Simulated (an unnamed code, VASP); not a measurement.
## One calculation of AlAu3, two programs

```
Al Au
1.0
    -2.70154    2.70154    2.70154
     2.70154   -2.70154    2.70154
     2.70154    2.70154   -2.70154
Al Au
1 3
Direct
  0.00000 0.00000 0.00000
  0.50000 0.50000 0.00000
  0.50000 0.00000 0.50000
  0.00000 0.50000 0.50000
```

Alike in both runs: functional PBE; k mesh 12 × 12 × 12; occupations gaussian, width 0.1 eV; no spin polarisation.

The unnamed code relaxed the structure, and its values are those at the end. VASP's run is a single point on that final structure, the one shown.

|  | VASP | unnamed code |
| --- | --- | --- |
| version | VASP 6.6.1 | unnamed code |
| potentials or method | VASP PAW PBE potentials, release 64 (Al, Au) | scalar-relativistic, plane waves, PAW |
| plane-wave cutoff (eV) | 520 | 420 |
| valence electrons in the cell | 36 | 60 |

```tsv
	VASP	unnamed code	unnamed code less VASP
gap on the k mesh at the Fermi level (eV)	none	none	-
pressure (GPa)	-0.2	0.0	+0.17
```

A gap of «none» marks a metal or a gap that the smearing closes. The two sets of potentials don't hold the same shells in valence.

Spin-orbit coupling is left out, which matters for the levels of Au.

Run times:

|  | unnamed code | VASP |
| --- | --- | --- |
| wall time | 32 s | not given |
| run on | 1 thread | 1 core |
| processor | Arm Neoverse V2 | AMD EPYC 9R45 (Zen 5) |
| launch command | `dft run input.yaml --threads 1 --pin off --max-ram 2048MiB --backend cpu --events-out ev --progress --plain --runs-dir out` | `mpirun -np 1 vasp_std > vasp.out` |

Each run was timed once on a host shared with other jobs, which can slow it. The unnamed code's time covers its whole relaxation, of 4 steps. The unnamed code was a development build.
